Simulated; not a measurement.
**Reading a calculation: GdBr3 in the ReO3-type structure**

Computed with an electronic-structure code (plane waves, PAW, 420 eV cutoff): PBE, scalar-relativistic, collinear spin, Γ-centred 6×6×6 mesh, 0.05 eV Gaussian smearing; PAW files: the program's generated set soft_2.

The start was a prototype's sites filled with these elements. The Crystallography Open Database lists the compound in space group C2/m, so this is a trial structure. The ideal cubic cell shuts out tilts of the octahedra, which such structures often take.

The relaxed structure (symmetry read at 0.01 Å). It takes space group Pm-3m (No. 221, cubic). Conventional cell: a = 5.653 Å, b = 5.653 Å, c = 5.653 Å, α = 90.00°, β = 90.00°, γ = 90.00°. Gd (site symmetry m-3m) has 6 Br at 2.83 Å as nearest neighbours. Br (site symmetry 4/mmm) has 2 Gd at 2.83 Å as nearest neighbours. (Neighbours are counted to 15 % beyond the shortest distance.)

Should it be a metal or an insulator?

Formal charges Gd³⁺, Br⁻ leave Gd³⁺ with an open 4f⁷ shell. A part-filled shell gives a gap only if something splits it: here on each such atom exchange fills one spin channel and leaves the other empty, so the half-filled shell acts almost as a closed one, and the gap is 1.69 eV.

What kind of gap is it?

It is direct, 1.69 eV. Within 0.6 eV of the edges the projected states are 98 % Br 4p at the top of the valence band and 98 % Gd 4f at the bottom of the conduction band. Without a U the empty f levels lie too low, so this edge is partly the functional's doing; with a U it could pass to the Gd d band and the gap widen.

What moment should the f shell carry?

Hund's first rule gives Gd³⁺ with 7 f electrons 7 unpaired spins, a spin moment of 7 μB; the run has 6.89 μB on Gd (atomic spheres) and 7.15 f electrons on orthogonalised orbitals. The moment is close to the ion's, so in this run the shell is localised and nearly fully polarised.

What fixes the bond lengths?

Shannon's ionic radii give a check on the bond lengths: Gd³⁺ with 6 neighbours 0.94 Å + Br⁻ 1.96 Å (six-fold value) = 2.90 Å against a computed mean of 2.83 Å. Sums and bonds agree within 3 %, so ion sizes set the bond lengths.

How ionic is it?

Bader charges against formal ones: Gd +1.93 (+3), Br −0.64 (−1). The cations give up 64 % of the formal charge; Bader charges stay under formal ones because the anions' density reaches into the cations' basins, the more so the higher the formal charge and the softer the anion.

How stiff is it, in energy terms?

B0·V0 = 27.6 GPa × 45.20 Å³ = 7.80 eV/atom sets the scale: near the minimum ΔE ≈ ½ B0 V0 x², with x = V/V0 − 1, and a pressure of 0.28 GPa squeezes the volume by about 1 %. At the ends of the curve: x = −5.6 % predicts 12.1 meV/atom and the run gives 13.5; x = +9.9 % predicts 38.3 meV/atom and the run gives 32.2. The curve is steeper than the parabola on the compressed side and flatter on the expanded side: the bulk modulus rises with pressure.

All results together:

- Volume: 45.16 Å³/atom
- Band gap: 1.69 eV
- Smallest direct gap: 1.69 eV (over both spins)
- Magnetic state: ferromagnetic
- Site spin moments: Gd 6.89 μB
- Spin moment of the cell: 7.00 μB
- Bader charges: Gd 1.93; Br -0.64 e
- f electrons (orthogonalised atomic orbitals): Gd 7.15
- Formation energy from the elements (0 K, uncorrected): -1.82 eV/atom
- Bulk modulus (Birch–Murnaghan): 28 GPa
- Pressure derivative B0′: 4.6
- Shear modulus (Hill): 12.8 GPa
- Young's modulus: 33 GPa
- Poisson's ratio: 0.30
- Elastically stable: yes

Semilocal functionals without a U place occupied f levels too high and empty ones too low, so gaps that touch them come out too small. Scalar-relativistic only: spin–orbit splittings of the heavy atoms' levels are missing. The program warned that the potential is rough where the density is thin (voids or gaps), so long spacings are poorly fixed. Site moments are of spin, integrated over atomic spheres. The moments were started parallel, and the real magnetic order may be another.

Time and hardware: 9 of the runs behind this (inputs of 4 atoms) took 7.5 to 48 s of wall time each (median 8 s), on 2 threads of Arm Neoverse V2. For example: PBE single point (7 runs), 7.5 to 8.6 s each; PBE elastic-constant run, 48 s. Launch command: `dft run input.yaml --threads 2 --pin off --max-ram 2662MiB --backend cpu --events-out ev --progress --plain --runs-dir out`. The times give a sense of scale, and aren't a controlled comparison. The hosts were shared, so the times are rough. The program was a development build.
